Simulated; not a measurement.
Method: DFT PBE, scalar-relativistic, plane waves, PAW. Settings: cutoff 420 eV, Γ-centred meshes spaced at most about 0.3 Å⁻¹, and about 0.25 Å⁻¹ or finer for metals (2π included), Gaussian smearing. No spin polarisation.

All energies are static (0 K, no zero-point motion).

**Question.** Which of these relaxed structures of In₃GaAs₂ is the lowest in energy?
A.

Space group P4mm (No. 99). a = 4.413 Å, b = 4.413 Å, c = 8.936 Å, α = 90.00°, β = 90.00°, γ = 90.00°
```tsv
atom	site	symmetry	x	y	z
In	1b	4mm	0.5000	0.5000	0.9881
In	2c	2mm.	0.5000	0.0000	0.4730
Ga	1a	4mm	0.0000	0.0000	0.2792
As	1a	4mm	0.0000	0.0000	0.0116
As	1b	4mm	0.5000	0.5000	0.6677
```

B.

Space group P6/mmm (No. 191). a = 6.870 Å, b = 6.870 Å, c = 4.172 Å, α = 90.00°, β = 90.00°, γ = 120.00°
```csv
atom,site,symmetry,x,y,z
In,3f,mmm,0.0000,0.5000,0.0000
Ga,1b,6/mmm,0.0000,0.0000,0.5000
As,2d,-6m2,0.3333,0.6667,0.5000
```

C.

Space group P-6m2 (No. 187). a = 5.216 Å, b = 5.216 Å, c = 6.313 Å, α = 90.00°, β = 90.00°, γ = 120.00°
```
atom  site  symmetry       x       y       z
  In    1b      -6m2  0.0000  0.0000  0.5000
  In    1e      -6m2  0.6667  0.3333  0.0000
  In    1f      -6m2  0.6667  0.3333  0.5000
  Ga    1a      -6m2  0.0000  0.0000  0.0000
  As    2h       3m. 0.3333  0.6667  0.1991
```

D.

Space group P-3m1 (No. 164). a = 5.087 Å, b = 5.087 Å, c = 6.324 Å, α = 90.00°, β = 90.00°, γ = 120.00°
| atom | site | symmetry | x | y | z |
| --- | --- | --- | --- | --- | --- |
| In | 1b | -3m. | 0.0000 | 0.0000 | 0.5000 |
| In | 2d | 3m. | 0.6667 | 0.3333 | 0.7823 |
| Ga | 1a | -3m. | 0.0000 | 0.0000 | 0.0000 |
| As | 2d | 3m. | 0.6667 | 0.3333 | 0.2540 |

**Answer.** D. The next of these, A, lies 40 meV/atom higher. Counting As atoms around Ga and In (those within 1.25 times the shortest such distance or 1.15 times the sum of covalent radii, 1.27 where that leaves under three; a plus sign parts nearer from farther groups; the shortest distance is added where it exceeds 1.18 times the sum of covalent radii; a slash parts the counts of unlike sites): D has In 4+1/6 from 3.3 Å, Ga 6 from 3.3 Å; A has In 2/1+4, Ga 1; C has In 6 from 3.3 Å/6 from 3.6 Å, Ga 6 from 3.3 Å; B has In 4, Ga 6 from 4.0 Å. C holds As–As pairs (shortest 2.51 Å) (bonds between like non-metal atoms; other contacts aren't counted). All come from invented guesses. Even the lowest of the cells shown lies +0.04 eV/atom against the elements.

Ga stands nearly free of neighbours here, and without spin polarisation the energy of such atoms comes out too high. Cells relaxed within their symmetry can be saddle points. Some structure types and database cells were kept out of the candidates from the start, so a known form may be missing.
